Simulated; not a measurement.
# Polarity and tunnelling in Mg/AlN/TaN, part 4 of 6

Wanted: the change of resistance of Mg/AlN/TaN with the barrier's polarity. The lower electrode is Mg hcp(0001), the upper one TaN rock salt(111); the barrier is AlN zinc blende(111) (whole bilayers). In the first transport cell, after relaxation, the nearest pair of electrode and barrier is Mg–N at 2.44 Å, at a slant, at the lower face and Ta–Al at 3.14 Å, at a slant, at the upper one. All share a net of side 3.151 Å, which strains the lower electrode by -1.2 %, the upper one by +0.8 % and the barrier by +1.3 %, against typed lattice constants near PBE's. The first steps treat the bulk electrodes alone.

PBE DFT, plane waves, PAW files (the session's first sound run).

So far, transmission at the Fermi level (a spin, zone mean): step 5 (T(E) of the junction, polarity N face on the lower …) 0.0123.

**6. Conductance on a fine mesh, polarity N face on the lower electrode, gap between the electrodes 12.57 Å**

Level of this step: PBE DFT, plane waves, PAW files; ballistic transmission by layer matching between semi-infinite leads.

The conductance needs T(E) within ten thermal energies of the Fermi level, on steps under 1.5 kT, and a finer mesh (30×30), since the current can rest on few wavevectors.

Contents of input.yaml:

```yaml
crystal:
  lattice:
    - [3.151, 0.0, 0.0]
    - [-1.5755, 2.7288460473, 0.0]
    - [0.0, 0.0, 64.9978670938]
  atoms:
    - { symbol: Mg, position: [0.33333333, 0.66666667, 0.1076958416] }
    - { symbol: Mg, position: [0.0, 0.0, 0.1476210598] }
    - { symbol: Mg, position: [0.33333333, 0.66666667, 0.1875462781] }
    - { symbol: Mg, position: [0.0, 0.0, 0.2274714963] }
    - { symbol: Mg, position: [0.33333333, 0.66666667, 0.2673967145] }
    - { symbol: Mg, position: [0.0, 0.0, 0.3073219327] }
    - { symbol: Mg, position: [0.33333333, 0.66666667, 0.347247151] }
    - { symbol: Mg, position: [0.0, 0.0, 0.3871723692] }
    - { symbol: Mg, position: [0.33333333, 0.66666667, 0.4270975874] }
    - { symbol: Mg, position: [0.0, 0.0, 0.4670228056] }
    - { symbol: Mg, position: [0.33333333, 0.66666667, 0.5054233221] }
    - { symbol: "N", position: [0.66666667, 0.33333333, 0.5304779575] }
    - { symbol: Al, position: [0.0, 0.0, 0.5414749732] }
    - { symbol: "N", position: [0.0, 0.0, 0.570431913] }
    - { symbol: Al, position: [0.33333333, 0.66666667, 0.5804888366] }
    - { symbol: "N", position: [0.33333333, 0.66666667, 0.6094606698] }
    - { symbol: Al, position: [0.66666667, 0.33333333, 0.6195263589] }
    - { symbol: "N", position: [0.66666667, 0.33333333, 0.6485187007] }
    - { symbol: Al, position: [0.0, 0.0, 0.659428795] }
    - { symbol: Ta, position: [0.33333333, 0.66666667, 0.6988558513] }
    - { symbol: "N", position: [0.66666667, 0.33333333, 0.7178894467] }
    - { symbol: Ta, position: [0.0, 0.0, 0.7372688591] }
    - { symbol: "N", position: [0.33333333, 0.66666667, 0.7566482715] }
    - { symbol: Ta, position: [0.66666667, 0.33333333, 0.7760276839] }
    - { symbol: "N", position: [0.0, 0.0, 0.7954070963] }
    - { symbol: Ta, position: [0.33333333, 0.66666667, 0.8147865087] }
    - { symbol: "N", position: [0.66666667, 0.33333333, 0.8341659212] }
    - { symbol: Ta, position: [0.0, 0.0, 0.8535453336] }
    - { symbol: "N", position: [0.33333333, 0.66666667, 0.872924746] }
    - { symbol: Ta, position: [0.66666667, 0.33333333, 0.8923041584] }
kpoints:
  mp_grid: { grid: [12, 12, 1] }
scf:
  occupations: { method: fermi_dirac, width: 0.1 }
  max_iter: 150
hamiltonian:
  xc: pbe
output:
  transmission:
    kmesh: [30, 30]
    e_range: [-0.26, 0.27]
    de: 0.0375
    leads: [[4, 6], [24, 26]]
```

Launch:

```
$ dft run input.yaml --threads 4 --pin off --max-ram 10240MiB --backend cpu --events-out ev --progress --plain --runs-dir out
```

Numbers of over 12 decimals in the logs are rounded to 6 here.

The log of the run:

```text
[...]
Crystal: 30 atoms, lattice volume = 558.890 Å³
Basis set: ecut = 420 eV, 10789 PW (Γ)
Bands: 153, of which v1, the nominal top of the filled ones, is band 123 counted from 1 (122 counted from 0)
Symmetry: 6 space group operations
[...]
k-points: 19 of 144 (time reversal used)
[...]
SCF iter   1: F=—  HF=-86379.714990 eV  |F-HF|=—  |Δ(HF+E_count)|=         —  Δρ=1.84e-2  dr2=1.02e3  ethr=1.77e-3  ⟨swp⟩=11.0  Hψ=15431  notcnv=0  defer=23
[...]
SCF iter  11: F=-86377.511769 eV  HF=-86377.511769 eV  |F-HF|=6.85e-8  |Δ(HF+E_count)|=   3.29e-8  Δρ=1.80e-6  dr2=8.10e-8  ethr=4.08e-11  ⟨swp⟩=17.5  Hψ=11467  notcnv=0
SCF 1 converged in 11 iterations: F = -86377.511769 eV  dr2 = 8.10e-8
[...]
transmission: 497 of 4914 steps passed
transmission: 983 of 4914 steps passed
[...]
transmission: 4914 of 4914 steps passed
SCF converged after 11 iterations
Free energy (F): -86377.511769 eV
[...]
Internal energy: -86377.126990 eV  (E = F + TS)
E sigma→0 (E₀):  -86377.319380 eV
Entropy (-TS):   -0.384779 eV (-12.826 meV/atom)
Fermi energy:    7.960467 eV
[...]
--- Band table (eV; the first three rows and the last of 19) ---
  k-point 0: bands = [... 119 lower, 6.5214, 6.6444, 6.6444, 6.7303, 7.1196, 7.2613, 7.5656, 7.5656, ... 26 higher]
  k-point 1: bands = [... 119 lower, 6.3853, 6.7466, 6.8364, 6.9708, 7.2208, 7.3976, 7.4832, 7.7312, ... 26 higher]
  k-point 2: bands = [... 119 lower, 6.7660, 6.8019, 7.1644, 7.3556, 7.4346, 7.7757, 7.7823, 8.1169, ... 26 higher]
  k-point 18: bands = [... 119 lower, 7.7848, 7.9236, 8.0154, 8.0290, 8.1228, 8.1440, 8.1823, 8.2099, ... 26 higher]
--- Transmission ---
  basis      : 73 plane waves across, 54 finite elements along
  points     : 91, standing for a mesh of 30 x 30
  filling    : by the input's occupations and mesh, since the crystals that have channels conduct as metals do. If one of these is a semiconductor, that mesh has misplaced its level
[...]
filled         : 31.3 meV under the level at which it is neutral
    channels       : 8.544444e-1 a spin
    conductance    : 7.8159e14 S/m² at 300 K; may be off by some 0.0 % by where its bands' edges are placed, 6.5 % from the k-mesh, 2.0 % from the distance to neutral
    slowest decay  : 0.0161 /Å at (0.2333, 0.0667)
[...]
filled         : 47.4 meV under the level at which it is neutral
    channels       : 1.833333e0 a spin
[...]
slowest decay  : 0.0134 /Å at (0.3333, 0.3333)
  junction   : crystal 0 to crystal 1, 19.38 to 50.32 Å
    transmission   : 2.855028e-2 a spin
    conductance    : 1.2608e13 S/m² at 300 K (1.1211e13 on every other point, 1.2710e13 on every other energy)
    error estimate : 0.8 % from the energy spacing and 1.7 % from band edges of the leads and from resonances (wavevectors taken as independent; lower de), 14.9 % from the k-mesh, 105.3 % from the steps of its leads' Hamiltonians or their offsets (lay more layers), 17.6 % from the distance to neutral
    resistance     : 7.8377e-2 Ω µm² beyond half of each lead's own
```

Wall time 3.6 min (4 threads of Arm Neoverse V1, shared host); peak memory 2.5 GiB; 13 min of CPU time.

This step gave:

- transmission at the Fermi level (a spin, zone mean): 0.02855
- channels of the lower lead: 0.8544
- ballistic conductance of the lower lead: 7.82e14 S/m²
- ballistic conductance of the upper lead: 1.66e15 S/m²
- junction conductance: 1.26e13 S/m²
- error estimates by source, in the log's order: 0.8, 1.7, 14.9, 105.3, 17.6 %
- resistance-area product beyond the leads: 0.07838 Ω um²

One spin. Transmission, zone mean against energy, zero at the Fermi level:

```
energy (eV)  transmission, zone mean
     -0.260                   8.1e-4
     -0.223                   8.6e-4
     -0.185                   9.7e-4
     -0.147                  0.00105
     -0.110                  0.00127
     -0.072                  0.00161
     -0.035                  0.00299
      0.003                   0.0286
      0.040                   0.0114
      0.077                  0.00392
      0.115                  0.00248
      0.152                  0.00197
      0.190                  0.00187
      0.228                  0.00146
      0.265                  0.00151
```

One spin. The open channels, zone mean by energy, zero at the Fermi level:

```
energy (eV)  lower lead  upper lead
     -0.260       0.801        1.85
     -0.223       0.874        1.86
     -0.185       0.861        1.87
     -0.147       0.888        1.85
     -0.110       0.821        1.82
     -0.072       0.821        1.81
     -0.035       0.861        1.83
      0.003       0.854        1.83
      0.040       0.908        1.88
      0.077       0.921        1.83
      0.115       0.908        1.78
      0.152       0.868        1.79
      0.190       0.921        1.88
      0.228       0.968        1.87
      0.265        1.00        1.94
```

Transmission over k1 and k2. At 0.0025 eV from the Fermi level; zeros and values more than six decades under the largest are shown at that floor.

log10 of the mean of each cell; the least values stand at a floor. Values, 12 rows by 16 columns:
```
-0.4 -1.1 -2.3 -2.8 -3.2 -3.1 -2.6 -1.4 -0.5 -0.6 -1.3 -4.1 -3.5 -3.8 -1.6 -0.7
-1.9 -2.2 -2.0 -3.1 -4.1 -4.6 -3.6 -2.3 -2.0 -2.0 -1.9 -6.0 -4.0 -3.5 -4.0 -2.0
-3.1 -3.2 -3.5 -4.0 -3.5 -3.9 -4.1 -3.6 -3.6 -3.5 -3.2 -3.1 -3.3 -3.6 -3.8 -3.3
-3.2 -3.3 -4.8 -4.1 -3.5 -3.3 -3.2 -3.2 -3.4 -3.8 -4.7 -3.6 -3.2 -3.5 -6.0 -4.1
-1.3 -2.7 -3.5 -4.4 -3.6 -3.0 -2.5 -2.3 -2.5 -3.0 -3.7 -4.1 -3.4 -2.5 -1.3 -0.8
-0.4 -1.3 -2.3 -3.6 -3.4 -3.1 -2.4 -1.9 -1.8 -2.3 -3.0 -3.4 -3.6 -2.4 -1.8 -0.4
-0.4 -0.9 -2.0 -3.0 -3.7 -3.5 -2.9 -2.3 -1.9 -2.1 -2.7 -3.3 -3.5 -3.6 -2.1 -1.4
-1.4 -1.4 -2.1 -2.9 -3.9 -4.7 -3.7 -3.1 -2.7 -2.6 -2.9 -3.3 -4.0 -4.7 -3.5 -2.7
-3.2 -4.2 -6.0 -3.2 -3.2 -3.6 -4.0 -3.6 -3.4 -3.4 -3.5 -3.4 -3.4 -4.7 -3.8 -3.1
-3.3 -3.8 -3.5 -3.5 -3.4 -3.1 -2.6 -2.9 -3.3 -4.2 -4.9 -4.1 -4.0 -3.2 -2.8 -2.6
-1.1 -2.1 -4.1 -3.6 -4.8 -2.2 -1.3 -1.3 -1.9 -2.6 -3.3 -3.7 -3.4 -2.4 -1.8 -1.6
-0.4 -0.9 -2.0 -3.2 -3.3 -2.2 -1.0 -0.4 -0.5 -1.1 -2.2 -3.1 -3.2 -2.7 -1.5 -0.4
```
Columns: k1 (b1) from -0.5 to 0.467; rows upwards: k2 (b2) from -0.5 to 0.467.

G = 1.3e13 S/m² (1/G = 0.0793 Ω µm²). The largest error estimate is 105 %, from the leads' potential steps. In the worse lead the potential repeats within 81 meV, which the program flags as too much for a lead, so G carries that doubt. By hand, Landauer's formula with T at one energy: G = (e²/h) ΣT / A = 3.874e-5 S × 0.0571 / 8.599 Å² = 2.6e13 S/m², with T summed over both spins. The printed value averages T over the Fermi window and is 0.49 times this.

**7. Relaxation, box 39.5 Å, polarity Al face on the lower electrode**

This step: PBE DFT, plane waves, PAW files.

System of this step: Mg/AlN/TaN. The cell holds 16 atoms: 4 Mg, 4 Al, 6 N and 2 Ta. Its edges and angles: a = 3.151 Å, b = 3.151 Å, c = 39.450 Å, α = 90.0°, β = 90.0°, γ = 120.0°. Vacuum lies along c.

The new interface needs a relaxation of its own, since bond lengths at the faces set the dipole and the overlap. A short slab in vacuum serves: only the barrier and the layers next to it are taken over, and later cells can add or drop layers in the barrier's middle. The dipole correction removes the field that unlike faces would set up across the vacuum.

Contents of input.yaml:

```yaml
crystal:
  lattice:
    - [3.151, 0.0, 0.0]
    - [-1.5755, 2.7288460473, 0.0]
    - [0.0, 0.0, 39.4500293001]
  atoms:
    - { symbol: Mg, position: [0.0, 0.0, 0.2027881891] }
    - { symbol: Mg, position: [0.33333333, 0.66666667, 0.2691305477] }
    - { symbol: Mg, position: [0.0, 0.0, 0.3354729064] }
    - { symbol: Mg, position: [0.33333333, 0.66666667, 0.4018152651] }
    - { symbol: Al, position: [0.66666667, 0.33333333, 0.4513539573] }
    - { symbol: "N", position: [0.33333333, 0.66666667, 0.4673085304] }
    - { symbol: Al, position: [0.33333333, 0.66666667, 0.5151722497] }
    - { symbol: "N", position: [0.0, 0.0, 0.5311268228] }
    - { symbol: Al, position: [0.0, 0.0, 0.5789905421] }
    - { symbol: "N", position: [0.66666667, 0.33333333, 0.5949451152] }
    - { symbol: Al, position: [0.66666667, 0.33333333, 0.6428088345] }
    - { symbol: "N", position: [0.33333333, 0.66666667, 0.6587634076] }
    - { symbol: Ta, position: [0.66666667, 0.33333333, 0.7007379885] }
    - { symbol: "N", position: [0.0, 0.0, 0.7328959293] }
    - { symbol: Ta, position: [0.33333333, 0.66666667, 0.7650538701] }
    - { symbol: "N", position: [0.66666667, 0.33333333, 0.7972118109] }
kpoints:
  mp_grid: { grid: [8, 8, 1] }
scf:
  occupations: { method: fermi_dirac, width: 0.1 }
  max_iter: 150
hamiltonian:
  xc: pbe
efield:
  axis: 3
  dipole_correction: true
relax:
  f_tol: 0.04
  max_steps: 90
output:
  forces: true
```

The log of the run:

```text
[...]
Crystal: 16 atoms, lattice volume = 339.215 Å³
Basis set: ecut = 420 eV, 6551 PW (Γ), exchange–correlation on 48×48×540 points (8 copies of the dense FFT grid, shifted against one another)
Bands: 70, of which v1, the nominal top of the filled ones, is band 54 counted from 1 (53 counted from 0)
Symmetry: 6 space group operations
[...]
k-points: 10 of 64 (time reversal used)
[...]
SCF iter   1: F=—  HF=-32022.685468 eV  |F-HF|=—  |Δ(HF+E_count)|=         —  Δρ=6.35e-3  dr2=3.74e0  ethr=1.77e-3  p=-0.135 e·Å  D=-7.18e-2 V/Å  ΔV_dip=2.83 eV  dr2_dipole=2.97e-1  V_vac-E_F(+/−)=6.54/3.71 eV  ⟨swp⟩=13.6  Hψ=4274  notcnv=0  defer=8
[...]
SCF iter   7: F=-32022.539478 eV  HF=-32022.539522 eV  |F-HF|=4.41e-5  |Δ(HF+E_count)|=   1.41e-5  Δρ=5.67e-5  dr2=3.69e-5  ethr=3.70e-8  p=-0.173 e·Å  D=-9.22e-2 V/Å  ΔV_dip=3.64 eV  dr2_dipole=1.44e-5  V_vac-E_F(+/−)=7.45/3.81 eV  ⟨swp⟩=5.0  Hψ=3097  notcnv=0
[...]
SCF 1 converged in 7 iterations: F = -32022.539478 eV  dr2 = 3.69e-5
[...]
relax step   1: F+E_penalty+E_count = -32022.53947779 eV  Δ(F+E_penalty+E_count) = +0.000e0 eV  max|allowed force component| = 5.101e0 eV/Å  Δτ_max = 0.0000 Å  (7 SCF iters, dr2 threshold 4.00e-5 eV, accepted)
[...]
SCF iter   6: F=-32024.272270 eV  HF=-32024.272288 eV  |F-HF|=1.81e-5  |Δ(HF+E_count)|=   1.68e-5  Δρ=7.24e-5  dr2=2.39e-5  ethr=9.26e-8  p=-0.110 e·Å  D=-5.88e-2 V/Å  ΔV_dip=2.32 eV  dr2_dipole=7.60e-6  V_vac-E_F(+/−)=6.12/3.81 eV  ⟨swp⟩=3.8  Hψ=2775  notcnv=0
SCF 2 converged in 6 iterations: F = -32024.272270 eV  dr2 = 2.39e-5
relax step   2: F+E_penalty+E_count = -32024.27227022 eV  Δ(F+E_penalty+E_count) = -1.733e0 eV  max|allowed force component| = 1.535e0 eV/Å  Δτ_max = 0.1947 Å  (6 SCF iters, dr2 threshold 1.00e-4 eV, accepted)
[...]
SCF iter   6: F=-32024.583706 eV  HF=-32024.583718 eV  |F-HF|=1.14e-5  |Δ(HF+E_count)|=   1.23e-6  Δρ=4.69e-5  dr2=1.43e-5  ethr=9.26e-8  p=-0.093 e·Å  D=-4.96e-2 V/Å  ΔV_dip=1.96 eV  dr2_dipole=2.05e-6  V_vac-E_F(+/−)=5.76/3.80 eV  ⟨swp⟩=3.6  Hψ=2625  notcnv=0
SCF 3 converged in 6 iterations: F = -32024.583706 eV  dr2 = 1.43e-5
[...]
relax step   3: F+E_penalty+E_count = -32024.58370641 eV  Δ(F+E_penalty+E_count) = -3.114e-1 eV  max|allowed force component| = 2.897e-1 eV/Å  Δτ_max = 0.1948 Å  (6 SCF iters, dr2 threshold 1.00e-4 eV, accepted)
[...]
relax step   4: F+E_penalty+E_count = -32024.70243463 eV  Δ(F+E_penalty+E_count) = -1.187e-1 eV  max|allowed force component| = 1.129e-1 eV/Å  Δτ_max = 0.1915 Å  (7 SCF iters, dr2 threshold 5.24e-6 eV, accepted)
[...]
relax step   5: F+E_penalty+E_count = -32024.74017303 eV  Δ(F+E_penalty+E_count) = -3.774e-2 eV  max|allowed force component| = 4.734e-2 eV/Å  Δτ_max = 0.1969 Å  (9 SCF iters, accepted)
[...]
relax step   6: F+E_penalty+E_count = -32024.74235874 eV  Δ(F+E_penalty+E_count) = -2.186e-3 eV  max|allowed force component| = 4.073e-2 eV/Å  Δτ_max = 0.0675 Å  (8 SCF iters, accepted)
SCF iter   1: F=—  HF=-32024.742606 eV  |F-HF|=—  |Δ(HF+E_count)|=         —  Δρ=3.28e-4  dr2=4.91e-3  ethr=3.45e-6  p=-0.100 e·Å  D=-5.35e-2 V/Å  ΔV_dip=2.11 eV  dr2_dipole=5.21e-3  V_vac-E_F(+/−)=5.78/3.67 eV  ⟨swp⟩=3.1  Hψ=1341  notcnv=0  defer=20
[...]
SCF iter   6: F=-32024.742469 eV  HF=-32024.742469 eV  |F-HF|=3.60e-9  |Δ(HF+E_count)|=   8.07e-8  Δρ=2.20e-6  dr2=3.32e-8  ethr=9.26e-11  p=-0.099 e·Å  D=-5.30e-2 V/Å  ΔV_dip=2.09 eV  dr2_dipole=2.12e-9  V_vac-E_F(+/−)=5.77/3.68 eV  ⟨swp⟩=5.0  Hψ=2467  notcnv=0
[...]
SCF 7 converged in 6 iterations: F = -32024.742469 eV  dr2 = 3.32e-8
relax step   7: F+E_penalty+E_count = -32024.74246872 eV  Δ(F+E_penalty+E_count) = -1.100e-4 eV  max|allowed force component| = 1.666e-2 eV/Å  Δτ_max = 0.0060 Å  (6 SCF iters, accepted)
SCF converged after 6 iterations
Free energy (F): -32024.742469 eV
[...]
Internal energy: -32024.624133 eV  (E = F + TS)
E sigma→0 (E₀):  -32024.683301 eV
Entropy (-TS):   -0.118335 eV (-7.396 meV/atom)
Fermi energy:    5.008535 eV
Dipole field:    D = -0.053002 V/Å  (p = -0.099358 e·Å, saw-weighted, corrected)
Work function:   Φ+ = 5.7682 eV   Φ− = 3.6771 eV
[...]
--- Forces (eV/Å), atoms counted from 1 ---
  atom   1  Mg    -0.00000000    -0.00000000    -0.00030291
  atom   2  Mg     0.00000000     0.00000000     0.00180734
  atom   3  Mg    -0.00000000    -0.00000000     0.00028816
  atom   4  Mg     0.00000000     0.00000000    -0.00007503
  atom   5  Al    -0.00000000    -0.00000000     0.00383172
  atom   6  N      0.00000000     0.00000000    -0.00955209
  atom   7  Al    -0.00000000    -0.00000000     0.00967030
  atom   8  N      0.00000000     0.00000000    -0.01017732
  atom   9  Al    -0.00000000    -0.00000000     0.00896960
  atom  10  N      0.00000000     0.00000000    -0.00937108
  atom  11  Al    -0.00000000    -0.00000000     0.00827129
  atom  12  N      0.00000000     0.00000000    -0.00736984
  atom  13  Ta     0.00000000     0.00000000     0.01665847
  atom  14  N     -0.00000000    -0.00000000     0.00493711
  atom  15  Ta     0.00000000     0.00000000    -0.01436567
  atom  16  N      0.00000000     0.00000000    -0.00325114
  max |Σ_I F_I| component: 3.11e-5 eV/Å
--- Relaxed structure (7 steps of the walk, 7 accepted, 0 SCFs on fresh bases) ---
  F+E_penalty+E_count = -32024.74246872 eV   max|allowed force component| = 1.666e-2 eV/Å
  atoms:
    - { symbol: Mg, position: [-4.059983637411522e-17, -1.619075245968311e-17, 0.190043] }
    - { symbol: Mg, position: [0.333333, 0.666667, 0.256253] }
[...]
- { symbol: Mg, position: [0.333333, 0.666667, 0.388194] }
    - { symbol: Al, position: [0.666667, 0.333333, 0.451221] }
    - { symbol: N, position: [0.333333, 0.666667, 0.468428] }
    - { symbol: Al, position: [0.333333, 0.666667, 0.516410] }
    - { symbol: N, position: [-3.3937237706680775e-17, -1.619075245968311e-17, 0.532761] }
[...]
- { symbol: N, position: [0.666667, 0.333333, 0.596907] }
    - { symbol: Al, position: [0.666667, 0.333333, 0.644700] }
    - { symbol: N, position: [0.333333, 0.666667, 0.664240] }
    - { symbol: Ta, position: [0.666667, 0.333333, 0.712288] }
    - { symbol: N, position: [-2.964447695794441e-17, -1.6190752459683175e-17, 0.743795] }
    - { symbol: Ta, position: [0.333333, 0.666667, 0.777552] }
    - { symbol: N, position: [0.666667, 0.333333, 0.800289] }
```

The job ended after 35 s (4 threads; peak memory 0.88 GiB).

Step by step:

```
step  energy less that of the first step (eV)  largest force component (eV/Å)
   1                                   0.0000                          5.1011
   2                                  -1.7328                          1.5355
   3                                  -2.0442                          0.2897
   4                                  -2.1630                          0.1129
   5                                  -2.2007                          0.0473
   6                                  -2.2029                          0.0407
   7                                  -2.2030                          0.0167
```

The run keeps the 6 symmetry operations that it works with, so distortions that break them were not tested.

The atoms that moved most (Å):

```
atom     dx     dy      dz  length
 Mg3  0.000  0.000  -0.538   0.538
 Mg4  0.000  0.000  -0.537   0.537
 Mg2  0.000  0.000  -0.508   0.508
 Mg1  0.000  0.000  -0.503   0.503
Ta15  0.000  0.000   0.493   0.493
Ta13  0.000  0.000   0.456   0.456
 N14  0.000  0.000   0.430   0.430
 N12  0.000  0.000   0.216   0.216
```

This step gave:

| Item | Value |
| --- | --- |
| free energy | -32024.7425 eV |
| Fermi energy | 5.009 eV |

The largest force component on a free atom ends at 0.017 eV/Å. At one or more of this run's solves the program warned of density in the dipole ramp over its bound, where dipole, forces and levels can be off.

(Continued in part 5 of 6.)

[Logs are printed without paths, hosts, clocks, repeated set-up lines and the standing remarks that a program may print on its own settings, such as how far it seeks lower states.]

[Hosts, paths, dates, database ids (printed as entryN), source tags and the programs' standing remarks are cut or masked in the printed files.]
